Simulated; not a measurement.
Computed with an electronic-structure code, DFT PBE, scalar-relativistic, plane waves, PAW. All cells share a 420 eV cutoff and Γ-centred k meshes spaced about 0.3 Å⁻¹ or finer (0.25 for metals, 2π included). No spin polarisation.

These are static total energies at zero pressure.

Two forms of BiN were relaxed alike.

A. Space group P4/mmm (No. 123), tetragonal, a = 5.625 Å, c = 10.719 Å. Bi on a site of symmetry mmm has 4 Bi at 3.22 Å and 4 Bi at 3.98 Å; around Bi on a site of symmetry 4mm lie 5 Bi at 3.14–3.22 Å; N is surrounded by 1 N at 1.10 Å.

B. Space group I4/mmm (No. 139), tetragonal, a = 3.508 Å, c = 14.144 Å. Around Bi lie 1 N at 2.20 Å and 4 N at 2.52 Å; N is surrounded by 1 Bi at 2.20 Å and 4 Bi at 2.52 Å.

Problem. Which is lower in energy, and by how much?

Solution. A is lower, by 0.46 eV/atom. A has space group P4/mmm (No. 123), 42.4 Å³/atom and no gap on its mesh; B has space group I4/mmm (No. 139), 21.8 Å³/atom and a gap of 0.90 eV. Counting N atoms around Bi (those within 1.25 times the shortest such distance or 1.15 times the sum of covalent radii; a plus sign parts nearer from farther groups; the shortest distance is added where it is long for a bond; a slash parts the counts of unlike sites), A has Bi 8 from 4.8 Å/4+8 from 5.4 Å and B has Bi 1+4. A holds N–N pairs as short as in free N₂ molecules (shortest 1.10 Å); in B the shortest N–N distance is 3.04 Å. Even the lower one lies +0.22 eV/atom against the reference forms of the elements (uncorrected), so neither is stable at this level. Both come from trial cells of a structure search.

Weakly bound directions are ill-defined at this level, which has no dispersion term (P4/mmm, I4/mmm), and this can change margins and order among such cells. Spin–orbit coupling, which can matter for Bi, is left out. Kohn–Sham gaps at this level usually fall short of measured ones. The missing spin–orbit coupling can work the other way here. A has imaginary phonons (to 105i cm⁻¹), so it is a saddle point at this level. Other cells relaxed within their symmetry can be saddle points.

Wall time of the runs, where recorded: PBE cell relaxation (2 runs, 4 to 8 atoms), 62 s to 1.9 min each on one thread; PBE phonon run, 7.7 min on 3 threads. They ran on Arm Neoverse V1. Launch command of the longest: `dft run input.yaml --threads 3 --pin off --max-ram 7680MiB --backend cpu --events-out ev --progress --plain --runs-dir out`. Each time covers all that its run computed. The hosts were shared, and the program was a development build.
